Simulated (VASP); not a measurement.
TlBr, 2 atoms in the cell. It takes space group Fm-3m (No. 225, cubic). Conventional cell: a = 6.759 Å, b = 6.759 Å, c = 6.759 Å, α = 90.00°, β = 90.00°, γ = 90.00°. Around Tl (site symmetry m-3m) lie 6 Br at 3.38 Å. Br (site symmetry m-3m) is surrounded by 6 Tl at 3.38 Å. The cell was built by a generator and needn't be a form met in nature.

| Quantity | Value |
| --- | --- |
| Program | VASP 6.6.1 |
| Task | single point |
| Functional | HSE06 |
| Potentials or basis | VASP PAW PBE potentials, release 64 (Tl_d, Br) |
| Cutoff | 520 eV |
| k mesh | 4 × 4 × 4 |
| Occupations | fermi-dirac, width 0.02 eV |
| Spin | no spin polarisation |
| Dipole correction | no |
| Exchange at q = 0 | truncated |
| Grid for exact exchange (PRECFOCK) | Normal |
| Screening parameter | 0.2079 1/A |
| Further INCAR settings | ALGO = Normal; EDIFF = 1e-07; NBANDS = 17 |

Potentials or basis: VASP PAW PBE potentials, release 64 (Tl_d, Br).

Launch:

```console
$ cat potpaw_PBE.64/Tl_d/POTCAR potpaw_PBE.64/Br/POTCAR > POTCAR
$ cp INCAR.step1 INCAR
$ mpirun -np 1 vasp_std > vasp.out
$ cp INCAR.step2 INCAR
$ mpirun -np 1 vasp_std > vasp.out
```

Hardware: 1 thread of AMD EPYC 7R13 Processor (Zen 3), on a shared host.

Problem. Estimate the wall time of this run.

Solution. It took 21 min on 1 thread of AMD EPYC 7R13 Processor (Zen 3), on a shared host, peak memory 0.29 GiB. Counts: scf iterations 12, k points 8.
